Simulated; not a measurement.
An input:

```yaml
crystal:
  lattice:
    - [0.0, 3.4673433394, 3.4673433394]
    - [3.4673433394, 0.0, 3.4673433394]
    - [3.4673433394, 3.4673433394, 0.0]
  atoms:
    - { symbol: Bi, position: [0.125, 0.125, 0.125] }
    - { symbol: Bi, position: [0.875, 0.875, 0.875] }
hamiltonian:
  xc: r2scan
  pseudopotentials:
    kind: paw
    paw:
      Bi: "pseudopotentials/Bi.paw"
basis:
  ecutwfc: 500
  fft_grid_basis: typed
kpoints:
  mp_grid: { grid: [9, 9, 9], shift: [0, 0, 0] }
magnetization:
  spin_polarized: false
scf:
  occupations: { method: fermi_dirac, width: 0.1 }
  lower_state_search: "off"
output:
  stress: true
```

and its output:

```
Engine: dft, x86_64-unknown-linux-gnu
Pseudopotentials: kind: paw
Pseudopotential: Bi, paw, valence charge 15, recommended cutoff 500 eV (meta_gga) 
Functional definition: r2SCAN
  parameter k0 = 0.174
  parameter k1 = 0.065
  parameter a1 = 4.9479
  exchange = r2scan_x(k0 = k0, k1 = k1, a1 = a1)
  correlation = r2scan_c
Crystal: 2 atoms, lattice volume = 83.372 Å³
Basis set: ecut = 500 eV, 2085 PW (Γ), exchange–correlation on 144×144×144 points (64 copies of the dense FFT grid, shifted against one another)
Bands: 19, of which v1, the nominal top of the filled ones, is band 15 counted from 1 (14 counted from 0)
Symmetry: 48 space group operations
Space group: Fd-3m (ITA 227), of the structure as read, at distance tolerance 4.4e-5 Å
k-points: 35 of 729
Non-local potential: Bi, projectors of the file, l = 0: 2, l = 1: 2, l = 2: 2, l = 3: 2
PAW form: soft (Blöchl's): semilocal exchange-correlation on the pseudo side does not see the compensation charge
PAW frozen core: Bi, regenerated for the run's functional (the file was generated under x = pbe(κ = 0.804, μ = 0.2195149727645171), c = pbe(β = 0.06672455060314922))
PAW one-centre angular grid: Bi, 590 points (default); XC on 160 Gauss nodes
Initial density: superposition of atomic densities (neutral atoms: chi_scale 0, normalization atom), corrected by the library's trained network
Initial wavefunctions: pseudopotential atomic-orbital guess
Functional: x = r2scan, c = r2scan; τ floored in thin density (d = 2e-4 eV/Å³)
SCF iter   1: F=-24821.464182 eV  HF=-24821.461942 eV  |F-HF|=2.24e-3  |Δ(HF+E_count)|=         —  Δρ=2.62e-3  dr2=5.07e-3  dr2_τ=1.05e-3  ethr=1.77e-3  ⟨swp⟩=6.0  Hψ=3389  notcnv=0
SCF iter   2: F=-24821.466288 eV  HF=-24821.466996 eV  |F-HF|=7.09e-4  |Δ(HF+E_count)|=   5.05e-3  Δρ=1.16e-3  dr2=9.03e-4  dr2_τ=1.19e-5  ethr=1.69e-5  ⟨swp⟩=2.2  Hψ=1756  notcnv=0
SCF iter   3: F=-24821.466629 eV  HF=-24821.466669 eV  |F-HF|=4.03e-5  |Δ(HF+E_count)|=   3.27e-4  Δρ=3.13e-4  dr2=9.71e-5  dr2_τ=2.06e-6  ethr=3.01e-6  ⟨swp⟩=2.0  Hψ=1336  notcnv=0
SCF iter   4: F=-24821.466672 eV  HF=-24821.466673 eV  |F-HF|=1.27e-6  |Δ(HF+E_count)|=   4.11e-6  Δρ=5.63e-5  dr2=6.38e-6  dr2_τ=8.53e-8  ethr=3.24e-7  ⟨swp⟩=3.0  Hψ=1202  notcnv=0
SCF iter   5: F=-24821.466673 eV  HF=-24821.466673 eV  |F-HF|=2.01e-8  |Δ(HF+E_count)|=   3.28e-7  Δρ=8.16e-6  dr2=1.21e-7  dr2_τ=3.16e-9  ethr=2.13e-8  ⟨swp⟩=2.1  Hψ=902  notcnv=0
SCF iter   6: F=-24821.466673 eV  HF=-24821.466673 eV  |F-HF|=4.22e-10  |Δ(HF+E_count)|=   1.86e-8  Δρ=7.53e-7  dr2=2.90e-10  dr2_τ=5.08e-11  ethr=3.33e-10  ⟨swp⟩=5.1  Hψ=2573  notcnv=0
SCF 1 converged in 6 iterations: F = -24821.466673 eV  dr2 = 2.90e-10
SCF converged after 6 iterations
Free energy (F): -24821.466673 eV
Harris-Foulkes:  -24821.466673 eV  (|F-HF|=4.22e-10)
Internal energy: -24821.425943 eV  (E = F + TS)
E sigma→0 (E₀):  -24821.446308 eV
Entropy (-TS):   -0.040730 eV (-20.365 meV/atom)
Fermi energy:    7.651619 eV
--- Per-component energies (eV) ---
  E_band       = -302.523910
  E_kinetic    = 605.062610
  E_local      = -3601.218321  (includes V_loc(G=0)·N_el)
  E_nonlocal   = 1121.088758
  E_hartree    = 1227.439861
  E_xc         = -282.008475
  E_vxc        = -313.916699  (∫ρ·V_xc dr)
  E_paw        = -21376.801971  (= ΣΔE_a)
  E_vpaw       = -590.484427  (= ΣTr[D̂ρ^β])
  E_aug_tail   = -0.000563  (compensation charges beyond the density's cutoff)
  E_vtau       = 22.065404  (kinetic-family band-sum trace: ∫τ·v_τ [+ j·A + Jᵃ·Aᵃ] dr)
  E_ewald      = -2516.738936
  E_core_change = 1.751094  (= ΣΔE_core)
  E_smearing   = -0.040730  (= −TS)
  E_closure    = -0.000000  (closes the sum)
  Σ components = -24821.466673   (vs F -24821.466673, Δ=0.00e0)
--- Stress (GPa, compression-positive) ---
        5.349883       0.000000       0.000000
       -0.000000       5.349883      -0.000000
        0.000000      -0.000000       5.349883
  P = ⅓ Tr σ = 5.3499 GPa (53.499 kbar)
```

Launched by

```sh
dft run input.yaml --threads 1 --pin off --max-ram 3584MiB --backend cpu --events-out ev --progress --plain --runs-dir out
```

On 1 thread of Intel(R) Xeon(R) Platinum 8259CL CPU @ 2.50GHz (Skylake/Cascade Lake) (shared host) this took about 10 s of wall time and 10 s of CPU time.
